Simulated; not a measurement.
BaTe (CsCl type), relaxed with r2SCAN, was run in a PAW code under altered settings. All numbers are computed, without spin polarisation but where a row says otherwise.

```
Ba Te
1.0
     4.24482    0.00000    0.00000
     0.00000    4.24482    0.00000
     0.00000    0.00000    4.24482
Ba Te
1 1
Direct
  0.00000 0.00000 0.00000
  0.50000 0.50000 0.50000
```

The base run's other keys:
```yaml
kpoints:
  mp_grid: { grid: [4, 4, 4] }
hamiltonian:
  xc: r2scan
scf:
  occupations: { method: fixed }
  n_extra_bands: 4
```

It takes 6 iterations with 1935 plane waves at 500 eV and 10 k points, and leaves a mean stress of +0.06 GPa. The gap over this mesh is 1.185 eV. It ran on 4 threads of Arm Neoverse V2, on a shared host.

Outcomes, with energy and stress as changes against the base:
```csv
setting,outcome,ΔF (meV/atom),Δ mean stress (GPa),gap on the mesh (eV),iterations,wall time
basis.ecutwfc: 750,converged,-0.6,0.00,1.186,6,1.7 s
scf.n_extra_bands: 0,converged,0.0,0.00,1.185,6,0.98 s
scf.occupations: cold 0.05,converged,0.0,0.00,1.185,6,1.1 s
scf.mixing.ndim: 30,converged,0.0,0.00,1.185,6,1.1 s
scf.occupations: cold 0.001,converged,0.0,0.00,1.185,6,1.1 s
hamiltonian.dispersion: rvv10,converged,–,-0.77,1.144,6,1.9 s
scf.occupations: gaussian 0.2,converged,0.0,0.00,1.185,6,1.1 s
basis.xc_grid: 1,converged,-0.4,+0.01,1.186,6,0.9 s
hamiltonian.xc: pbesol (cutoff then 420 eV),converged,–,-1.81,0.762,6,0.57 s
scf.convergence.dr2_threshold: 1e-12,converged,0.0,0.00,1.185,10,1.2 s
scf.occupations: cold 0.5,converged,0.0,0.00,1.185,12,1.6 s
crystal.symmetry.detect: false,converged,0.0,0.00,1.185,6,3.5 s
scf.occupations: gaussian 0.001,converged,0.0,0.00,1.185,6,1.1 s
basis.ecutwfc: 120,"converged, warned",+74949,-25.19,2.137,7,0.48 s
```
A dash marks a value that wasn't obtained or can't be compared. Stress is positive in compression. The base took 1.3 s.

- hamiltonian.dispersion: rvv10. The mean stress moves by -0.77 GPa and the gap on the mesh by -0.041 eV (to 1.144).
- hamiltonian.xc: pbesol. The cutoff follows the functional, from 500 to 420 eV. The mean stress moves by -1.81 GPa and the gap on the mesh by -0.423 eV (to 0.762). It's another functional on the same cell, so totals aren't comparable.
- basis.ecutwfc: 120. 251 plane waves in place of 1935. The free energy moves by +74949 meV an atom, the mean stress by -25.19 GPa and the gap on the mesh by +0.951 eV (to 2.137). The basis is too small: these are errors of the cutoff. Warned: cutoff below recommended.

Within 1 meV an atom, 0.1 GPa and 0.005 eV of the base stay: basis.ecutwfc: 750; scf.n_extra_bands: 0; scf.occupations: cold 0.05; scf.mixing.ndim: 30; scf.occupations: cold 0.001; scf.occupations: gaussian 0.2; basis.xc_grid: 1; scf.convergence.dr2_threshold: 1e-12; scf.occupations: cold 0.5; crystal.symmetry.detect: false; scf.occupations: gaussian 0.001.

Spin-orbit coupling is left out, which matters wherever the heavy atoms make up the band edges.
